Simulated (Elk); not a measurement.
# Band table of Ir (bcc type), speed of light × 100

```
CELL_PARAMETERS angstrom
-1.51285 1.51285 1.51285
1.51285 -1.51285 1.51285
1.51285 1.51285 -1.51285
ATOMIC_POSITIONS crystal
Ir 0.00000 0.00000 0.00000
```

The cell is a prototype at a set volume, not relaxed; it needn't be the stable phase.

All numbers are LDA results (non-relativistic) from Elk 11.2.3 (with local patches), with a Γ-centred 18×18×18 k mesh, Fermi–Dirac smearing of 0.082 eV, R·Kmax = 7.5, lmax = 8, sphere radii Ir 2.35 bohr, no spin polarisation. Methods: all-electron APW+lo with Dirac cores.

This run: bcc, speed of light scaled by 100.

The speed of light is scaled for the sake of the experiment: × 100 is the non-relativistic limit, where spin–orbit splittings vanish.

Elk's basis wasn't converged run by run.

Path points, in fractions of the reciprocal vectors: Γ (0.000, 0.000, 0.000), H (0.500, -0.500, 0.500), N (0.000, 0.000, 0.500), P (0.250, 0.250, 0.250). The distance column jumps between branches of the path. Levels in eV from the Fermi level; bands 11 to 16, counted from the lowest band of the run. The gap is zero.

```
# k(1/Å) point b11 b12 b13 b14 b15 b16
0.000 Γ -7.67 -3.93 -3.93 -3.93 -0.69 -0.69
0.297 - -7.22 -3.90 -3.90 -3.73 -1.19 -0.50
0.593 - -6.08 -3.78 -3.78 -3.12 -2.45 0.05
0.890 - -5.00 -3.98 -3.32 -3.32 -2.18 1.10
1.187 - -5.41 -5.03 -2.39 -2.39 -1.01 3.03
1.483 - -6.54 -6.05 -1.00 -1.00 0.22 5.69
1.780 - -7.25 -7.09 0.64 0.64 1.16 8.36
2.077 H -7.50 -7.50 1.52 1.52 1.52 9.68
2.370 - -7.23 -7.13 0.26 0.59 1.58 9.40
2.664 - -6.59 -6.04 -2.00 -1.13 1.77 8.32
2.958 - -6.33 -4.31 -4.03 -1.93 2.00 6.29
3.251 - -6.85 -5.38 -2.09 -1.26 2.20 3.66
3.545 N -7.17 -5.85 -0.68 -0.13 1.55 2.27
3.839 - -6.94 -5.69 -0.90 -0.24 0.29 1.39
4.132 - -6.43 -5.26 -2.22 -1.09 -0.46 -0.45
4.426 - -6.38 -4.66 -3.71 -2.25 -1.28 -0.59
4.720 - -7.24 -4.15 -3.92 -3.50 -0.97 -0.68
5.013 Γ -7.67 -3.93 -3.93 -3.93 -0.69 -0.69
5.313 - -7.22 -4.09 -4.09 -3.38 -0.82 -0.82
5.613 - -6.14 -4.57 -4.57 -1.63 -0.90 -0.90
5.913 - -5.12 -5.12 -4.91 -0.72 -0.72 1.27
6.212 - -5.36 -5.36 -3.95 -0.40 -0.40 4.81
6.512 - -5.15 -5.15 -3.79 -0.11 -0.11 8.28
6.812 P -4.64 -4.64 -4.64 -0.01 -0.01 10.54
7.111 - -5.72 -4.14 -4.14 -0.13 -0.13 10.50
7.411 - -6.00 -4.18 -4.18 -0.26 -0.26 10.19
7.711 - -5.05 -5.05 -5.02 -0.01 -0.01 10.50
8.011 - -6.25 -6.25 -2.85 0.59 0.59 10.52
8.310 - -7.16 -7.16 -0.08 1.23 1.23 10.01
8.610 H -7.50 -7.50 1.52 1.52 1.52 9.68
10.409 P -4.64 -4.64 -4.64 -0.01 -0.01 10.54
10.668 - -5.33 -5.07 -3.58 -0.16 -0.04 9.32
10.928 - -6.01 -5.69 -2.12 -0.40 -0.08 6.81
11.187 - -6.85 -5.82 -0.60 -0.29 -0.12 4.31
11.447 N -7.17 -5.85 -0.68 -0.13 1.55 2.27
```

Time and hardware: the Elk run behind this needed 43 s on one thread of Intel Xeon Platinum 8488C (Sapphire Rapids). The command was `OMP_NUM_THREADS=1 elk`. The host was shared, so the time is rough.
